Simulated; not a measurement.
# Al4W: from a guess to a relaxed structure, part 2 of 2

Aim: relax a trial structure of Al4W and see where it ends.

DFT PBE, scalar-relativistic, plane waves, PAW. Earlier steps stand in the parts before.

## Step 4: Full relaxation

The end of the coarse run is made exact in the group found at a tolerance of 0.06 Å and reduced to its primitive cell.

Contents of input.yaml:

```yaml
crystal:
  lattice:
    - [-2.4348940532, 2.4348940532, 4.2645510932]
    - [2.4348940532, -2.4348940532, 4.2645510932]
    - [2.4348940532, 2.4348940532, -4.2645510932]
  atoms:
    - { symbol: Al, position: [0.6993228415, 0.6993228415, 0.0] }
    - { symbol: Al, position: [0.5, 0.0, 0.5] }
    - { symbol: Al, position: [0.0, 0.5, 0.5] }
    - { symbol: Al, position: [0.3006771585, 0.3006771585, 0.0] }
    - { symbol: W, position: [0.0, 0.0, 0.0] }
basis:
  ecutwfc: 420
kpoints:
  mp_grid: { grid: [12, 12, 12] }
hamiltonian:
  xc: pbe
scf:
  occupations: { method: gaussian, width: 0.1 }
output:
  forces: true
  stress: true
  eigenvalues: true
  write_density: true
  write_potential: true
  elf: true
  volumetric_format: npy
relax:
  adjacent_minimum: "off"
  f_tol: 0.01
  max_steps: 80
  cell: { stress_tol: 0.05 }
```

Started as:

```bash
dft run input.yaml --threads 1 --pin off --max-ram 2560MiB --backend cpu --events-out ev --progress --plain --runs-dir out
```

The program printed:

```text
Warning: RAYON_NUM_THREADS=1 ignored (pool sized by the plan → 1); use --threads N
Engine: dft, aarch64-unknown-linux-gnu
Pseudopotentials: kind: paw
Pseudopotential: Al, paw, valence charge 3, recommended cutoff 420 eV (normal), Al.paw
Pseudopotential: W, paw, valence charge 14, recommended cutoff 420 eV (normal), W.paw
Functional definition: PBE
  parameter kappa = 0.804
  parameter beta = 0.06672455060314922
  exchange = pbe_x(kappa = kappa, mu = beta*pi^2/3)
  correlation = pbe_c(beta = beta)
Crystal: 5 atoms, lattice volume = 101.133 Å³
Basis set: ecut = 420 eV, 1971 PW (Γ), exchange–correlation on 80×80×80 points (8 copies of the dense FFT grid, shifted against one another)
Bands: 18, of which v1, the nominal top of the filled ones, is band 13 counted from 1 (12 counted from 0)
Symmetry: 16 space group operations
Space group: I4/mmm (ITA 139), of the structure as read, at distance tolerance 4.7e-5 Å
k-points: 163 of 1728
Non-local potential: Al, projectors of the file, l = 0: 2, l = 1: 2, l = 2: 1
Non-local potential: W, projectors of the file, l = 0: 3, l = 1: 2, l = 2: 2, l = 3: 1
PAW form: soft (Blöchl's): semilocal exchange-correlation on the pseudo side does not see the compensation charge
PAW one-centre angular grid: Al, 110 points (default); XC on 64 Gauss nodes
PAW one-centre angular grid: W, 590 points (default); XC on 64 Gauss nodes
Initial density: superposition of atomic densities (neutral atoms: chi_scale 0, normalization atom), corrected by the library's trained network
Initial wavefunctions: pseudopotential atomic-orbital guess
Functional: x = pbe(κ = 0.804, μ = 0.2195149727645171), c = pbe(β = 0.06672455060314922)
SCF iter   1: F=—  HF=-12531.539643 eV  |F-HF|=—  |Δ(HF+E_count)|=         —  Δρ=4.48e-3  dr2=3.32e-2  ethr=1.77e-3  ⟨swp⟩=6.0  Hψ=16327  notcnv=0
preconditioner: auto → Kerker (q_TF=auto, 2.176 Å⁻¹)  [metal: Δε(μ)=0.024 eV  Ē_g=5.124 eV  σ=0.100 eV  W_gap=0.13  n_scr=14 (ndim 8)  ℏωp=15.7 eV  f_vac=0.000  D(μ)=2.38/eV (n_scr^D=14)]
SCF iter   2: F=—  HF=-12531.535440 eV  |F-HF|=—  |Δ(HF+E_count)|=   4.20e-3  Δρ=2.19e-3  dr2=5.49e-3  ethr=1.28e-4  ⟨swp⟩=1.1  Hψ=4264  notcnv=0
SCF iter   3: F=—  HF=-12531.534722 eV  |F-HF|=—  |Δ(HF+E_count)|=   7.18e-4  Δρ=9.82e-4  dr2=1.59e-3  ethr=2.11e-5  ⟨swp⟩=2.2  Hψ=4227  notcnv=0
SCF iter   4: F=—  HF=-12531.534512 eV  |F-HF|=—  |Δ(HF+E_count)|=   2.11e-4  Δρ=1.83e-4  dr2=4.10e-5  ethr=6.12e-6  ⟨swp⟩=2.3  Hψ=4232  notcnv=0
SCF iter   5: F=—  HF=-12531.534502 eV  |F-HF|=—  |Δ(HF+E_count)|=   9.37e-6  Δρ=2.64e-5  dr2=7.91e-7  ethr=1.58e-7  ⟨swp⟩=2.2  Hψ=4340  notcnv=0
SCF iter   6: F=-12531.534502 eV  HF=-12531.534502 eV  |F-HF|=1.57e-9  |Δ(HF+E_count)|=   1.76e-7  Δρ=5.75e-6  dr2=4.57e-8  ethr=3.85e-10  ⟨swp⟩=10.6  Hψ=21398  notcnv=0
SCF 1 converged in 6 iterations: F = -12531.534502 eV  dr2 = 4.57e-8
relax step   1: F+E_penalty+E_count = -12531.53450233 eV  Δ(F+E_penalty+E_count) = +0.000e0 eV  max|allowed force component| = 4.119e-2 eV/Å  Δτ_max = 0.0000 Å  P = -0.055 GPa  Ω = 101.133 Å³  (6 SCF iters, dr2 threshold 1.00e-7 eV, accepted)
Crystal: 5 atoms, lattice volume = 100.632 Å³
Basis set: ecut = 420 eV, 1963 PW (Γ), exchange–correlation on 80×80×80 points (8 copies of the dense FFT grid, shifted against one another)
Initial density: handed on by an earlier stage of this run
Initial wavefunctions: those handed on with the density
iter 1 solved again at ethr=1.56e-5 eV; its pass at ethr=3.10e-3 eV (dr2=4.06e-3 eV) is discarded
SCF iter   1: F=—  HF=-12531.536526 eV  |F-HF|=—  |Δ(HF+E_count)|=         —  Δρ=1.20e-3  dr2=4.26e-3  ethr=1.56e-5  ⟨swp⟩=2.1  Hψ=17442  notcnv=0
preconditioner: auto → Kerker (q_TF=auto, 2.177 Å⁻¹)  [metal: Δε(μ)=0.003 eV  Ē_g=5.115 eV  σ=0.100 eV  W_gap=0.02  n_scr=14 (ndim 8)  ℏωp=15.7 eV  f_vac=0.000  D(μ)=2.68/eV (n_scr^D=14)]
SCF iter   2: F=—  HF=-12531.536016 eV  |F-HF|=—  |Δ(HF+E_count)|=   5.10e-4  Δρ=5.76e-4  dr2=8.58e-4  ethr=1.56e-5  ⟨swp⟩=1.0  Hψ=2945  notcnv=0
SCF iter   3: F=—  HF=-12531.535850 eV  |F-HF|=—  |Δ(HF+E_count)|=   1.66e-4  Δρ=1.29e-4  dr2=2.92e-5  ethr=3.30e-6  ⟨swp⟩=1.2  Hψ=3141  notcnv=0
SCF iter   4: F=—  HF=-12531.535840 eV  |F-HF|=—  |Δ(HF+E_count)|=   1.01e-5  Δρ=2.60e-5  dr2=1.33e-6  ethr=1.12e-7  ⟨swp⟩=2.2  Hψ=4125  notcnv=0
iter 5 did not close the SCF: its close was put off for the readings that it lacked (scf_convergence_deferred on its scf_iter line)
SCF iter   5: F=-12531.535839 eV  HF=-12531.535839 eV  |F-HF|=8.86e-8  |Δ(HF+E_count)|=   1.81e-7  Δρ=6.59e-6  dr2=1.22e-7  ethr=5.13e-9  ⟨swp⟩=2.3  Hψ=4854  notcnv=0
SCF iter   6: F=-12531.535839 eV  HF=-12531.535839 eV  |F-HF|=6.22e-10  |Δ(HF+E_count)|=   1.38e-8  Δρ=1.12e-6  dr2=2.50e-9  ethr=4.70e-10  ⟨swp⟩=6.2  Hψ=17232  notcnv=0
SCF 2 converged in 6 iterations: F = -12531.535839 eV  dr2 = 2.50e-9
relax step   2: F+E_penalty+E_count = -12531.53583940 eV  Δ(F+E_penalty+E_count) = -1.337e-3 eV  max|allowed force component| = 1.168e-2 eV/Å  Δτ_max = 0.0202 Å  P = +0.059 GPa  Ω = 100.632 Å³  energy of the carried Pulay correction = +1.327e-4 eV  (6 SCF iters, dr2 threshold 2.57e-7 eV, accepted)
Crystal: 5 atoms, lattice volume = 100.778 Å³
iter 1 solved again at ethr=3.25e-7 eV; its pass at ethr=3.10e-3 eV (dr2=8.44e-5 eV) is discarded
SCF iter   1: F=—  HF=-12531.535899 eV  |F-HF|=—  |Δ(HF+E_count)|=         —  Δρ=1.82e-4  dr2=9.12e-5  ethr=3.25e-7  ⟨swp⟩=2.0  Hψ=16741  notcnv=0
preconditioner: auto → Kerker (q_TF=auto, 2.177 Å⁻¹)  [metal: Δε(μ)=0.012 eV  Ē_g=5.114 eV  σ=0.100 eV  W_gap=0.07  n_scr=14 (ndim 8)  ℏωp=15.7 eV  f_vac=0.000  D(μ)=2.61/eV (n_scr^D=14)]
SCF iter   2: F=—  HF=-12531.535887 eV  |F-HF|=—  |Δ(HF+E_count)|=   1.18e-5  Δρ=9.07e-5  dr2=1.89e-5  ethr=3.25e-7  ⟨swp⟩=1.0  Hψ=2938  notcnv=0
SCF iter   3: F=—  HF=-12531.535883 eV  |F-HF|=—  |Δ(HF+E_count)|=   4.17e-6  Δρ=2.14e-5  dr2=7.56e-7  ethr=7.28e-8  ⟨swp⟩=1.1  Hψ=3029  notcnv=0
SCF iter   4: F=—  HF=-12531.535881 eV  |F-HF|=—  |Δ(HF+E_count)|=   2.03e-6  Δρ=4.20e-6  dr2=3.83e-8  ethr=2.91e-9  ⟨swp⟩=2.2  Hψ=4255  notcnv=0
iter 5 did not close the SCF: its close was put off for the readings that it lacked (scf_convergence_deferred on its scf_iter line)
SCF iter   5: F=-12531.535881 eV  HF=-12531.535881 eV  |F-HF|=2.10e-9  |Δ(HF+E_count)|=   5.23e-9  Δρ=1.13e-6  dr2=3.47e-9  ethr=1.47e-10  ⟨swp⟩=2.2  Hψ=4872  notcnv=0
SCF iter   6: F=-12531.535881 eV  HF=-12531.535881 eV  |F-HF|=5.46e-11  |Δ(HF+E_count)|=  2.49e-10  Δρ=2.49e-7  dr2=1.31e-10  ethr=1.33e-11  ⟨swp⟩=5.3  Hψ=14655  notcnv=0
SCF 3 converged in 6 iterations: F = -12531.535881 eV  dr2 = 1.31e-10
relax step   3: F+E_penalty+E_count = -12531.53588099 eV  Δ(F+E_penalty+E_count) = -4.159e-5 eV  max|allowed force component| = 7.598e-4 eV/Å  Δτ_max = 0.0039 Å  P = -0.001 GPa  Ω = 100.778 Å³  energy of the carried Pulay correction = +9.415e-5 eV  (6 SCF iters, dr2 threshold 1.43e-8 eV, accepted)
Initial wavefunctions: pseudopotential atomic-orbital guess (no wavefunctions were taken with the density)
iter 1 solved again at ethr=6.20e-8 eV; its pass at ethr=3.10e-3 eV (dr2=1.61e-5 eV) is discarded
SCF iter   1: F=—  HF=-12531.535793 eV  |F-HF|=—  |Δ(HF+E_count)|=         —  Δρ=2.88e-5  dr2=2.19e-8  ethr=6.20e-8  ⟨swp⟩=3.1  Hψ=24060  notcnv=0
preconditioner: auto → Kerker (q_TF=auto, 2.177 Å⁻¹)  [metal: Δε(μ)=0.002 eV  Ē_g=5.114 eV  σ=0.100 eV  W_gap=0.01  n_scr=14 (ndim 8)  ℏωp=15.7 eV  f_vac=0.000  D(μ)=2.61/eV (n_scr^D=14)]
SCF iter   2: F=—  HF=-12531.535792 eV  |F-HF|=—  |Δ(HF+E_count)|=   8.35e-7  Δρ=1.46e-5  dr2=5.51e-9  ethr=8.42e-11  ⟨swp⟩=2.2  Hψ=4966  notcnv=0
iter 3 did not close the SCF: its close was put off for the readings that it lacked (scf_convergence_deferred on its scf_iter line)
SCF iter   3: F=-12531.535793 eV  HF=-12531.535793 eV  |F-HF|=1.27e-10  |Δ(HF+E_count)|=   9.07e-7  Δρ=2.63e-7  dr2=1.44e-11  ethr=2.12e-11  ⟨swp⟩=2.0  Hψ=4417  notcnv=0
iter 4 did not close the SCF: its close was put off for the readings that it lacked (scf_convergence_deferred on its scf_iter line)
SCF iter   4: F=-12531.535793 eV  HF=-12531.535793 eV  |F-HF|=9.09e-12  |Δ(HF+E_count)|=  1.27e-10  Δρ=7.53e-8  dr2=3.08e-12  ethr=1.00e-12  ⟨swp⟩=1.0  Hψ=2934  notcnv=0
iter 5 did not close the SCF: its close was put off for the readings that it lacked (scf_convergence_deferred on its scf_iter line)
SCF iter   5: F=-12531.535793 eV  HF=-12531.535793 eV  |F-HF|=3.64e-12  |Δ(HF+E_count)|=  7.28e-12  Δρ=1.14e-8  dr2=1.74e-13  ethr=1.00e-12  ⟨swp⟩=1.0  Hψ=2934  notcnv=0
iter 6 did not close the SCF: its close was put off for the readings that it lacked (scf_convergence_deferred on its scf_iter line)
SCF iter   6: F=-12531.535793 eV  HF=-12531.535793 eV  |F-HF|=3.64e-12  |Δ(HF+E_count)|=    0.00e0  Δρ=3.18e-9  dr2=7.76e-15  ethr=1.00e-12  ⟨swp⟩=1.0  Hψ=2934  notcnv=0
SCF iter   7: F=-12531.535793 eV  HF=-12531.535793 eV  |F-HF|=1.46e-11  |Δ(HF+E_count)|=  1.46e-11  Δρ=1.02e-9  dr2=7.20e-16  ethr=1.00e-12  ⟨swp⟩=2.2  Hψ=8079  notcnv=0
SCF 4 converged in 7 iterations: F = -12531.535793 eV  dr2 = 7.20e-16
relax step   4: F+E_penalty+E_count = -12531.53579303 eV  Δ(F+E_penalty+E_count) = +8.796e-5 eV  max|allowed force component| = 7.481e-4 eV/Å  Δτ_max = 0.0000 Å  P = -0.002 GPa  Ω = 100.778 Å³  stress off target by 6.21e-3 GPa  SCF on the basis re-selected at this cell (its energy is not comparable with the rows above)  (7 SCF iters)
basis re-selected at this cell: Δ(F+E_penalty+E_count) = +8.796e-5 eV, ΔP = -0.001 GPa vs the last step (what re-selecting the basis moved, of the pressure what is left beyond the Pulay correction that the steps carried, after the strain that the cell walked since its last selection, with what the two solves' SCF thresholds leave and, on support functions, any second-order correction that the steps lacked; it is no measure of the basis error at this ecutwfc). This SCF's stress stands 6.21e-3 GPa from its target on what of the cell is left free (relax.cell.stress_tol is 5.00e-2 GPa) and its largest allowed force component is 7.48e-4 eV/Å (relax.f_tol is 1.00e-2 eV/Å): within both
SCF converged after 7 iterations
Free energy (F): -12531.535793 eV
Harris-Foulkes:  -12531.535793 eV  (|F-HF|=1.46e-11)
Internal energy: -12531.522725 eV  (E = F + TS)
E sigma→0 (E₀):  -12531.529259 eV
Entropy (-TS):   -0.013068 eV (-2.614 meV/atom)
Fermi energy:    7.535164 eV
--- Per-component energies (eV) ---
  E_band       = -224.558552
  E_kinetic    = 535.424109
  E_local      = -1563.814689  (includes V_loc(G=0)·N_el)
  E_nonlocal   = 46.837206
  E_hartree    = 623.178466
  E_xc         = -421.290345
  E_vxc        = -348.488976  (∫ρ·V_xc dr)
  E_paw        = -10432.826494  (= ΣΔE_a)
  E_vpaw       = -140.873068  (= ΣTr[D̂ρ^β])
  E_aug_tail   = -0.000067  (compensation charges beyond the density's cutoff)
  E_ewald      = -1319.030912
  E_smearing   = -0.013068  (= −TS)
  E_closure    = 0.000000  (closes the sum)
  Σ components = -12531.535793   (vs F -12531.535793, Δ=0.00e0)
--- Forces (eV/Å), atoms counted from 1 ---
  atom   1  Al    -0.00000000     0.00000000     0.00074814
  atom   2  Al    -0.00000000     0.00000000     0.00000000
  atom   3  Al     0.00000000     0.00000000     0.00000000
  atom   4  Al     0.00000000     0.00000000    -0.00074814
  atom   5  W      0.00000000     0.00000000     0.00000000
  max |Σ_I F_I| component: 1.04e-17 eV/Å
--- Stress (GPa, compression-positive) ---
        0.000135       0.000000      -0.000000
        0.000000       0.000135       0.000000
       -0.000000       0.000000      -0.006209
  P = ⅓ Tr σ = -0.0020 GPa (-0.020 kbar)
--- Band table (eV; the first three rows and the last of 163) ---
  k-point 0: bands = ["-65.0416", "-29.4641", "-29.4641", "-29.3334", "-1.4001", "3.8881", "4.6788", "5.8731", "5.8731", "6.0166", "6.6478", "6.6478", "6.9137", "7.0557", "7.5198", "8.2826", "10.6567", "10.6567"]
  k-point 1: bands = ["-65.0415", "-29.4645", "-29.4645", "-29.3334", "-1.3055", "3.8495", "4.7226", "5.3512", "5.6367", "5.6476", "6.6350", "6.6931", "6.9152", "7.4620", "8.1816", "8.6131", "9.9458", "10.4176"]
  k-point 2: bands = ["-65.0415", "-29.4656", "-29.4655", "-29.3335", "-1.0242", "3.7612", "4.6131", "4.8731", "4.8979", "5.1711", "6.7117", "6.7429", "7.2406", "7.4697", "8.8102", "9.2960", "9.8494", "10.2405"]
  k-point 162: bands = ["-65.0416", "-29.4643", "-29.4643", "-29.3339", "0.0251", "1.5128", "3.3723", "4.2318", "5.1881", "5.1881", "7.1308", "7.4465", "7.4682", "7.4682", "10.2291", "11.8412", "11.8412", "11.8661"]
--- Relaxed structure (3 steps of the walk, 3 accepted, 1 SCFs on fresh bases) ---
  F+E_penalty+E_count = -12531.53579303 eV   max|allowed force component| = 7.481e-4 eV/Å   (the final SCF, on the basis selected at the relaxed cell)
  cell:  # Å, volume = 100.7776 Å³
    - [-2.4375959495014228, 2.4375959495014228, 4.240143171839499]
    - [2.4375959495014228, -2.4375959495014228, 4.240143171839499]
    - [2.4375959495014228, 2.4375959495014228, -4.240143171839499]
  atoms:
    - { symbol: Al, position: [0.6974153520996551, 0.6974153520996551, 1.482669604979358e-35] }
    - { symbol: Al, position: [0.5, -8.084294658957814e-36, 0.5] }
    - { symbol: Al, position: [2.219867352376339e-36, 0.5, 0.5] }
    - { symbol: Al, position: [0.30258464790034467, 0.30258464790034467, 4.0382858842087835e-36] }
    - { symbol: W, position: [2.471783553908806e-36, -6.982788539792375e-36, -4.511004985883569e-36] }
```

Wall time 62 s (1 thread of Arm Neoverse V2, shared host); peak memory 0.56 GiB.

The steps of the relaxation:

| step | energy from step 1 (eV/cell) | largest force component (eV/Å) | pressure (GPa) | volume (Å³) |
| --- | --- | --- | --- | --- |
| 1 | 0.0000 | 0.0412 | -0.06 | 101.13 |
| 2 | -0.0013 | 0.0117 | 0.06 | 100.63 |
| 3 | -0.0014 | 0.0008 | 0.00 | 100.78 |
| 4 | -0.0013 | 0.0007 | 0.00 | 100.78 |

Step 1 is the start. Step 4 repeats the geometry before it on a plane-wave basis chosen anew for that cell, so its energy need not be comparable with the rows above.

Lengths and angles in the start's conventional setting:

|  | before | after | change |
| --- | --- | --- | --- |
| a (Å) | 4.870 | 4.875 | +0.1 % |
| b (Å) | 4.870 | 4.875 | +0.1 % |
| c (Å) | 8.529 | 8.480 | -0.6 % |
| volume (Å³/atom) | 20.23 | 20.16 | -0.4 % |
| shortest distance (Å) | 2.435 | 2.438 | +0.1 % |
| space group (0.01 Å) | I4/mmm | I4/mmm | same |

The run keeps the 16 symmetry operations of the start, so it could not have lowered the symmetry.

Axes a, b and c in the maps are those of this run's conventional cell (a, b, c = 4.875, 4.875, 8.480 Å).

Density in a lattice plane of the grid's cell (edges 4.88 and 8.48 Å, at 0.000 of the third edge), which holds Al and W.

Ten even steps from '0' (0.04 e/Å³) to '9' (5.11 e/Å³):
```
98300000000038
32000000000002
00000000000000
00000000000000
00000000000000
00000000000000
00000000000000
00000000000000
00000000000000
00000000000000
00000000000000
00000000000000
00000000000000
00000000000000
00000000000000
00000000000000
00000000000000
32000000000002
98300000000038
69510000000159
```
Columns run along the first of these edges and rows up along the second, over one cell in 14 and 20 even steps from the bottom left corner. Atoms in the plane (fractional): Al at (0.00, 0.70), Al at (0.50, 0.50), Al at (0.50, 0.00), Al at (0.00, 0.30), W at (0.00, 0.00).

ELF in the same plane.

Ten even steps from '0' (0.00) to '9' (0.80):
```
78648710178468
65347864687434
55556654566555
99975321235799
03774100014773
62364211124632
11575444445751
46776654566776
55566410146655
33456213126543
55566410146655
46776654566776
11575444445751
62364211124632
03774100014773
99975321235799
55556654566555
64347864687435
78648710178468
05858513158585
```
Columns run along the first of these edges and rows up along the second, over one cell in 14 and 20 even steps from the bottom left corner. Atoms in the plane (fractional): Al at (0.00, 0.70), Al at (0.50, 0.50), Al at (0.50, 0.00), Al at (0.00, 0.30), W at (0.00, 0.00).

Both are smooth fields of the valence electrons: close to the nuclei they are not physical.

Maxima of ELF outside the ion cores: 0.81 beside Al, off the lines to its neighbours, 0.9 Å from Al; 0.81 on the Al–W line, 0.9 Å from Al.

## Step 5: Outcome

What follows sums up all 2 parts. Changes of volume or cell count from the first structure of part 1.

| quantity | value |
| --- | --- |
| symmetry at the end (tolerance 0.05 Å) | space group I4/mmm (No. 139) |
| conventional cell | a = 4.875 Å, b = 4.875 Å, c = 8.480 Å, α = 90.00°, β = 90.00°, γ = 90.00° |
| volume | 20.16 Å³/atom |
| energy over the elements | +0.66 eV/atom |
| gap on the mesh | none (metal) |

**Reading.** The space group I4/mmm (No. 139) is kept, and the volume per atom grows by 34.7 % from the first guess. The formation energy is positive, so the separate elements lie lower. No finished test with a distortion of lower symmetry is shown, so the end may be a saddle point. Spin-orbit coupling is left out for W.
